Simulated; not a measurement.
Course of a relaxation: HfB₅

A trial structure of HfB₅ was built thus: random cell by space group and Wyckoff sites (P6/mmm, No. 191). Lengths were set from tabulated atomic sizes, so they are only a guess.

```
CELL_PARAMETERS angstrom
3.80576 0.00000 0.00000
-1.90288 3.29589 0.00000
0.00000 0.00000 5.40312
ATOMIC_POSITIONS crystal
Hf 0.00000 0.00000 0.00000
B 0.33333 0.66667 0.50000
B 0.66667 0.33333 0.50000
B 0.50000 0.00000 0.00000
B 0.00000 0.50000 0.00000
B 0.50000 0.50000 0.00000
```

The calculation used DFT PBE, scalar-relativistic, plane waves, PAW. Cutoff 420 eV, Gaussian smearing, Γ-centred meshes. Cell and atoms relax first on a coarse mesh and then on a finer one. In between, the cell is made exact in the group found at 0.06 Å. In metals the finer mesh still leaves noise of several meV/atom or more. The steps can't lower the symmetry of their start. No spin polarisation.

Steps on the 6×6×4 mesh (6 atoms, 17 steps). The free energy counts from the last step; the plane-wave basis is renewed at times, which shifts energy and pressure.

| step | ΔF (meV/atom) | V (Å³/atom) | P (GPa) |
| --- | --- | --- | --- |
| 1 | 1842.9 | 11.30 | 42.39 |
| 2 | 1408.6 | 11.89 | 23.87 |
| 3 | 1152.2 | 12.40 | 10.43 |
| 4 | 983.0 | 12.40 | 1.86 |
| 5 | 850.9 | 12.01 | -2.14 |
| 6 | 732.0 | 11.45 | -4.46 |
| 7 | 573.4 | 10.82 | -6.19 |
| 8 | 393.4 | 10.17 | -7.79 |
| 9 | 185.0 | 9.51 | -6.56 |
| 10 | 39.7 | 8.84 | 2.85 |
| 11 | 27.9 | 8.55 | 7.94 |
| 12 | 17.1 | 8.79 | 2.29 |
| 13 | 16.7 | 8.92 | -0.75 |
| 14 | 16.5 | 8.89 | 0.00 |
| 15 | 0.5 | 8.89 | 1.47 |
| 16 | 0.1 | 8.95 | 0.06 |
| 17 | 0.0 | 8.95 | 0.07 |

The relaxed structure, after a last relaxation on the converged mesh:

Space group P6/mmm (No. 191). a = 4.595 Å, b = 4.595 Å, c = 2.944 Å, α = 90.00°, β = 90.00°, γ = 120.00°
```json
{"atom": "Hf", "site": "1a", "symmetry": "6/mmm", "x": "0.0000", "y": "0.0000", "z": "0.0000"}
{"atom": "B", "site": "2d", "symmetry": "-6m2", "x": "0.3333", "y": "0.6667", "z": "0.5000"}
{"atom": "B", "site": "3f", "symmetry": "mmm", "x": "0.5000", "y": "0.0000", "z": "0.0000"}
```

The symmetry stays P6/mmm (No. 191). The volume per atom shrinks by 20.6 %, from 11.3 to 9.0 Å³. The shortest distance goes from 1.90 Å (Hf–B and B–B) to 1.98 Å (B–B). The ratio c/a of the conventional cell changes by a factor of 0.45. The energy falls by about 1.9 eV/atom (the start's value is from the coarse mesh). Hf is surrounded by 6 B at 2.30 Å and 2 Hf at 2.94 Å; around B on a site of symmetry -6m2 lie 6 B at 1.98 Å; around B on a site of symmetry mmm lie 4 B at 1.98 Å, 4 B at 2.30 Å and 2 Hf at 2.30 Å.

```yaml
Volume_per_atom: 8.97 Å³
Density: 7.17 g/cm³
Energy_over_the_elements: +0.91 eV/atom
Gap_on_the_12×12×12_mesh_of_the_6-atom_cell: 0 eV (a metal)
```

Energies over the elements count from the elements' standard structures at the same level, with no fitted energy shifts.

The last run used Gaussian smearing of 0.10 eV. These runs have no spin–orbit coupling, which can matter for Hf. The cell is a metal run without spin; a magnetic state may lie lower. Symmetry constrained the relaxation, so the result can be a saddle point. In all, the 4 runs took 83 s on 1 thread of Intel(R) Xeon(R) Platinum 8488C (Sapphire Rapids) (shared host). Another cell of HfB5 relaxed alike, in P-6m2, lies 1.02 eV/atom lower, so this cell isn't the stable form at this level.
